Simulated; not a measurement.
## Run, Cs2OsBr6

Input file of the program:

```yaml
crystal:
  lattice:
    - [0.0, 5.63013322, 5.63013322]
    - [5.63013322, 0.0, 5.63013322]
    - [5.63013322, 5.63013322, 0.0]
  atoms:
    - { symbol: Os, position: [0.0, 0.0, 0.0] }
    - { symbol: Cs, position: [0.25, 0.25, 0.25] }
    - { symbol: Cs, position: [0.75, 0.75, 0.75] }
    - { symbol: Br, position: [0.777956725, 0.222043275, 0.222043275] }
    - { symbol: Br, position: [0.222043275, 0.777956725, 0.777956725] }
    - { symbol: Br, position: [0.222043275, 0.777956725, 0.222043275] }
    - { symbol: Br, position: [0.777956725, 0.222043275, 0.777956725] }
    - { symbol: Br, position: [0.222043275, 0.222043275, 0.777956725] }
    - { symbol: Br, position: [0.777956725, 0.777956725, 0.222043275] }
kpoints:
  mp_grid: { grid: [3, 3, 3], shift: [0.0, 0.0, 0.0] }
  band_path:
    path:
      - [0.375, 0.375, 0.75]
      - [0.0, 0.0, 0.0]
      - [0.5, 0.5, 0.5]
      - [0.5, 0.25, 0.75]
      - [0.5, 0.0, 0.5]
    npoints: 13
magnetization:
  noncollinear: true
  spin_orbit: true
scf:
  occupations: { method: gaussian, width: 0.0402 }
  lower_state_search: "off"
  max_iter: 200
hamiltonian:
  pseudopotentials: { kind: paw_fr }
  xc: lda
  hubbard:
    projectors: all-electron-ortho-atomic
    sites: [{ species: Os, l: d, u_eff: 2.35 }]
basis:
  ecutwfc: 420
  fft_grid_basis: typed
output:
  forces: true
  stress: true
  eigenvalues: true
  bader: true
  populations: true
  elf: true
  write_potential: true
  volumetric_format: npy
  dos:
    e_range: [-12, 8]
    de: 0.05
    projected: { site_lists: { Br: [Br], Cs: [Cs], Os: [Os] } }
    method: { smearing: { sigma: 0.1, scheme: gaussian } }
checkpoint:
  read: saved_state
```

The saved state is an earlier solution for the same cell, perhaps on another mesh. The state carries no moments; the state need not be the lowest.

Excerpt of what it printed:

```
SCF iter   1: F=—  Δρ=2.15e-3  dr2=3.68e-3  dr2_m=0.00e0 (ungated)  |M|=0.00e0 ∫|m|=0.00e0 μB  defer=2
SCF iter   2: F=—  Δρ=1.51e-3  dr2=1.65e-3  dr2_m=0.00e0 (ungated)  |M|=0.00e0 ∫|m|=0.00e0 μB  defer=2
SCF iter   3: F=—  Δρ=1.24e-4  dr2=4.59e-5  dr2_m=0.00e0 (ungated)  |M|=0.00e0 ∫|m|=0.00e0 μB  defer=2
SCF iter   4: F=—  Δρ=5.16e-5  dr2=1.95e-5  dr2_m=0.00e0 (ungated)  |M|=0.00e0 ∫|m|=0.00e0 μB  defer=2
SCF iter   5: F=—  Δρ=2.00e-5  dr2=3.09e-6  dr2_m=0.00e0 (ungated)  |M|=0.00e0 ∫|m|=0.00e0 μB  defer=2
SCF iter   6: F=—  Δρ=3.85e-6  dr2=1.51e-7  dr2_m=0.00e0 (ungated)  |M|=0.00e0 ∫|m|=0.00e0 μB  defer=2
SCF iter   7: F=-38336.0142 eV  Δρ=1.36e-6  dr2=2.00e-8  dr2_m=0.00e0 (ungated)  |M|=0.00e0 ∫|m|=0.00e0 μB
Magnetization: |M| = 0.0000 μB,  M = (+0.0000, +0.0000, +0.0000) μB
Absolute magnetization: 0.0000 μB (∫|m|)
  site 0: m = (+0.0000, +0.0000, +0.0000) μB, |m| = 0.0000 μB  (R = 1.03 Å)
  site 1: m = (+0.0000, +0.0000, +0.0000) μB, |m| = 0.0000 μB  (R = 1.65 Å)
  site 2: m = (+0.0000, +0.0000, +0.0000) μB, |m| = 0.0000 μB  (R = 1.65 Å)
  site 3: m = (+0.0000, +0.0000, +0.0000) μB, |m| = 0.0000 μB  (R = 1.03 Å)
  site 4: m = (+0.0000, +0.0000, +0.0000) μB, |m| = 0.0000 μB  (R = 1.03 Å)
  site 5: m = (+0.0000, +0.0000, +0.0000) μB, |m| = 0.0000 μB  (R = 1.03 Å)
  site 6: m = (+0.0000, +0.0000, +0.0000) μB, |m| = 0.0000 μB  (R = 1.03 Å)
  site 7: m = (+0.0000, +0.0000, +0.0000) μB, |m| = 0.0000 μB  (R = 1.03 Å)
  site 8: m = (+0.0000, +0.0000, +0.0000) μB, |m| = 0.0000 μB  (R = 1.03 Å)
Free energy (F): -38336.0142 eV
Harris-Foulkes:  -38336.0142 eV  (|F-HF|=1.35e-8)
Internal energy: -38336.0142 eV  (E = F + TS)
E sigma→0 (E₀):  -38336.0142 eV
Fermi energy:    2.5363 eV
--- Stress (GPa, compression-positive) ---
       -2.4853       0.0000       0.0000
        0.0000      -2.4853       0.0000
        0.0000       0.0000      -2.4853
  P = ⅓ Tr σ = -2.4853 GPa (-24.853 kbar)
--- Löwdin populations: 9 sites ---
  site symbol       q [e]
     0     Os     15.2293
     1     Cs      8.2742
     2     Cs      8.2742
     3     Br      7.3128
     4     Br      7.3128
     5     Br      7.3128
     6     Br      7.3128
     7     Br      7.3128
     8     Br      7.3128
  spilling = 0.0045 (of n_electrons = 76.0000)
--- Bader charges: 9 sites ---
  site symbol  charge [e]  shift [e]  m_x [muB]  m_y [muB]  m_z [muB]
     0     Os      0.9848     0.0053     0.0000     0.0000     0.0000
     1     Cs      0.8535     0.0000     0.0000     0.0000     0.0000
     2     Cs      0.8535     0.0000     0.0000     0.0000     0.0000
     3     Br     -0.4487     0.0009     0.0000     0.0000     0.0000
     4     Br     -0.4486     0.0009     0.0000     0.0000     0.0000
     5     Br     -0.4487     0.0009     0.0000     0.0000     0.0000
     6     Br     -0.4486     0.0009     0.0000     0.0000     0.0000
     7     Br     -0.4487     0.0009     0.0000     0.0000     0.0000
     8     Br     -0.4486     0.0009     0.0000     0.0000     0.0000
```

Total energies depend on the potentials used, so only differences within one code and one set of settings carry meaning.

Origin: a known structure type with other elements, at an estimated volume, so it need not be a known compound. Caveats: started without moments under time reversal, so no moment could form.

Cost: the run behind this (9 atoms in its input) took 3.5 min of wall time on 4 threads (processor not recorded). The program was a development build.
